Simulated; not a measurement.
# ScB2 (AlB2 type): exact exchange against the cheap answer (a further series)

The task here is to estimate one member of a computed series from the others.

Computed with an electronic-structure code (DFT at several levels, plane waves, PAW, unless a step's input says otherwise).

3 further runs of the same task are left out: 3 set aside as unsound or not needed. Runs told in other sessions of the task aren't counted.

## Starting point

The structure is hexagonal, space group P6/mmm (No. 191). Conventional cell: a = 3.146 Å, b = 3.146 Å, c = 3.529 Å, α = 90.00°, β = 90.00°, γ = 120.00°. Sc (site symmetry 6/mmm) is surrounded by 12 B at 2.53 Å. Around B (site symmetry -6m2) lie 3 B at 1.82 Å and 6 Sc at 2.53 Å.

Structure file:

```
Sc B
1.0
     3.14598    0.00000    0.00000
    -1.57299    2.72450    0.00000
     0.00000    0.00000    3.52901
Sc B
1 2
Direct
  0.00000 0.00000 0.00000
  0.33333 0.66667 0.50000
  0.66667 0.33333 0.50000
```

An earlier run on this cell at PBE gave -0.79 GPa at 10.083 Å³/atom (8×8×8 mesh), a metal on this mesh.

All runs below keep this geometry.

Levels to run, all on a 6×6×6 mesh: HSE06 form (screening 0.15 Å⁻¹); PBE0 form (fraction 0.2); HSE06 form (fraction 0.15, screening 0.1 Å⁻¹). Hardware: 4 threads of Arm Neoverse V1, shared host.

An earlier series ran PBE on this mesh: volume 10.083 Å³/atom, pressure -0.87 GPa, a metal on this mesh.

Set-up of the first run:

input.yaml reads:

```yaml
crystal:
  lattice:
    - [3.1459761003, 0.0, 0.0]
    - [-1.5729880501, 2.7244952226, 0.0]
    - [0.0, 0.0, 3.5290054014]
  atoms:
    - { symbol: Sc, position: [0.0, 0.0, 0.0] }
    - { symbol: B, position: [0.3333333333, 0.6666666667, 0.5] }
    - { symbol: B, position: [0.6666666667, 0.3333333333, 0.5] }
basis:
  ecutwfc: 420
  ecutrho_ratio: 4
kpoints:
  mp_grid: { grid: [6, 6, 6] }
hamiltonian:
  xc: { preset: hse06, exx: { coeff: 0.25, omega: 0.15 } }
scf:
  occupations: { method: gaussian, width: 0.05 }
  n_extra_bands: 10
output:
  forces: true
  stress: true
  eigenvalues: true
  populations: true
  dos: { projected: true, de: 0.02 }
```

Started as:

```
$ dft run input.yaml --threads 4 --pin off --max-ram 8192MiB --backend cpu --events-out ev --progress --plain --runs-dir out
```

Steps of the session up to this table: HSE06 form (screening 0.15 Å⁻¹); PBE0 form (fraction 0.2); HSE06 form (fraction 0.15, screening 0.1 Å⁻¹).

One table of the session follows, with a row left open; its other results are not shown here.

It belongs to the step «The sweep». 

| level | pressure (GPa) |
| --- | --- |
| PBE (earlier series) | -0.9 |
| HSE06 form (screening 0.15 Å⁻¹) | -2.1 |
| PBE0 form (fraction 0.2) | -2.4 |
| HSE06 form (fraction 0.15, screening 0.1 Å⁻¹) | ? |

Q: Estimate the row for HSE06 form (fraction 0.15, screening 0.1 Å⁻¹) from the others.

As computed: pressure (GPa): -1.6. In the column «pressure (GPa)» it lies between HSE06 form (screening 0.15 Å⁻¹) (-2.1) and PBE (earlier series) (-0.9).

Every hybrid shown leaves the cell metallic on this mesh. «metal» means no gap on the mesh; bands that overlap can still move apart without opening one. Gaps are over this coarse mesh alone, and total energies of different levels can't be compared. The program warned that the SCF threshold is loose for the stress of this hybrid run. For a metal under a hybrid functional this mesh is coarse.

Limits of these values: Warnings in the runs' records: filled band counts differ across k points, stress scf threshold loose, stress exchange threshold loose.

Cost: 5 timed runs behind this (inputs of 3 atoms) took 0.48 to 12 s of wall time each (median 11 s), on 4 threads of Arm Neoverse V1. For example: PBE single point, 0.48 s; PBE fixed-volume relaxation, 2 s. Each time covers all that its run computed. The machines were shared with other jobs. The program was a development build.
